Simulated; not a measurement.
## What a change of settings does to a run on GeS₂

The cell was built from the fluorite type and relaxed in the same program, and has space group Fm-3m; it needn't be a known or the stable phase.

First run: DFT, PBE, all-electron LAPW, scalar-relativistic.

Command: `dft run input.yaml --threads 1 --pin off --max-ram 3072MiB --backend cpu --events-out ev --progress --plain --runs-dir out` The run took 32 s on 1 thread of Arm Neoverse V1 (shared host), peak memory 0.42 GiB.

```yaml
crystal:
  lattice:
    - [0.0, 3.1110509096, 3.1110509096]
    - [3.1110509096, 0.0, 3.1110509096]
    - [3.1110509096, 3.1110509096, 0.0]
  atoms:
    - { symbol: Ge, position: [0.0, 0.0, 0.0] }
    - { symbol: S, position: [0.25, 0.25, 0.25] }
    - { symbol: S, position: [0.75, 0.75, 0.75] }
kpoints:
  mp_grid: { grid: [12, 12, 12] }
  band_path:
    path:
      - [0.0, 0.0, 0.0]
      - [0.5, 0.0, 0.5]
      - [0.625, 0.25, 0.625]
      - [0.375, 0.375, 0.75]
      - [0.0, 0.0, 0.0]
      - [0.5, 0.5, 0.5]
      - [0.5, 0.25, 0.75]
      - [0.5, 0.0, 0.5]
    npoints: 14
scf:
  occupations: { method: fermi_dirac, width: 0.05 }
hamiltonian:
  xc: pbe
  pseudopotentials: { kind: all_electron, lapw: { basis_error: 0.001 } }
output:
  forces: true
  stress: true
  eigenvalues: true
  populations: true
  dos: { projected: true, de: 0.2, e_range: [-14, 8] }
```

Result: converged; pressure 0.04 GPa; no gap on the k mesh; 7 SCF iterations.

A second input differs as follows:

```diff
@@ -23,4 +23,6 @@
 scf:
   occupations: { method: fermi_dirac, width: 0.05 }
+  mixing: { algorithm: anderson, beta: 0.001, ndim: 1 }
+  max_iter: 50
 hamiltonian:
   xc: pbe
@@ -31,4 +33,3 @@
   eigenvalues: true
   populations: true
-  dos: { projected: true, de: 0.2, e_range: [-14, 8] }
```

Task: Does the change harm the result?

Result: Not here: the run converged; energy at zero smearing 0.0 meV/atom from the first run; pressure 0.04 GPa; no gap on the k mesh; 37 SCF iterations, so the odd setting did no harm in this case.
